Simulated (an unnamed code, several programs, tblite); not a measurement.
Energy against volume for zincblende LaAs, at fixed shape and fractional coordinates, computed by several methods (PBE and r2SCAN, where shown, with plane waves in the unnamed code); the cell shown is that of r2SCAN. The symmetry is F-43m (No. 216, cubic); a = 6.800 Å in the conventional setting, 39.31 Å³ an atom. Around La lie 4 As at 2.94 Å; around As lie 4 La at 2.94 Å. The cell comes from a prototype generator: it can be a known phase or a hypothetical one. Spin polarisation is off. Energies count from each curve's lowest point; fits are third-order Birch-Murnaghan.

```
CELL_PARAMETERS angstrom
0.00000 3.40013 3.40013
3.40013 0.00000 3.40013
3.40013 3.40013 0.00000
ATOMIC_POSITIONS crystal
La 0.00000 0.00000 0.00000
As 0.25000 0.25000 0.25000
```

Task: r2SCAN, on the shape of its own relaxed cell, gives
```
V (Å³/atom)  E (meV/atom)
     36.950         21.64
     38.129          5.15
     39.309          0.00
     40.488          4.69
     41.667         17.89
```
What equilibrium volume and bulk modulus follow?

Result: V₀ = 39.31 Å³ an atom and B₀ = 44 GPa.

GFN1-xTB (tblite), on the shape of the cell shown, as a cluster of 64 atoms at the zone centre:
```csv
V (Å³/atom),E (meV/atom)
34.592,0.00
36.950,43.22
39.309,85.12
41.667,127.87
44.026,173.02
```
This method gives a far smaller gap than DFT, or none.
The lowest point is an end point, so the minimum isn't bracketed.

Task: PBE, on the shape of its own relaxed cell, gives

| V (Å³/atom) | E (meV/atom) |
| --- | --- |
| 37.082 | 20.38 |
| 38.266 | 4.83 |
| 39.449 | 0.00 |
| 40.633 | 4.43 |
| 41.816 | 16.85 |

What equilibrium volume and bulk modulus follow?

Result: V₀ = 39.45 Å³ an atom and B₀ = 42 GPa.

GFN2-xTB (tblite), on the shape of the cell shown, as a cluster of 64 atoms at the zone centre:
```csv
V (Å³/atom),E (meV/atom)
34.592,35.70
36.950,4.17
39.309,0.00
41.667,12.33
44.026,38.43
```
This method gives a far smaller gap than DFT, or none.
The points scatter about a smooth fit, so no fit is quoted.

light PBE (260 eV, its own mesh), on the shape of the cell shown:

| V (Å³/atom) | E (meV/atom) |
| --- | --- |
| 36.164 | 52.99 |
| 37.736 | 22.39 |
| 39.309 | 17.25 |
| 40.881 | 0.00 |
| 42.453 | 31.14 |
| 44.026 | 31.29 |

The points scatter about a smooth fit, as a low cutoff and a light mesh can make them, so no fit is quoted.

The runs are scalar-relativistic, without spin-orbit coupling.

Wall times, where recorded: PBE single point in the unnamed code (11 runs, 2 atoms), 0.38 to 1.4 s each on 2 threads; r2SCAN single point in the unnamed code (5 runs, 2 atoms), 3.1 to 3.2 s each on 2 threads. They ran on Arm Neoverse V1. The times give a sense of scale, and aren't a controlled comparison. The hosts were shared, so the times are rough. The unnamed code was a development build.
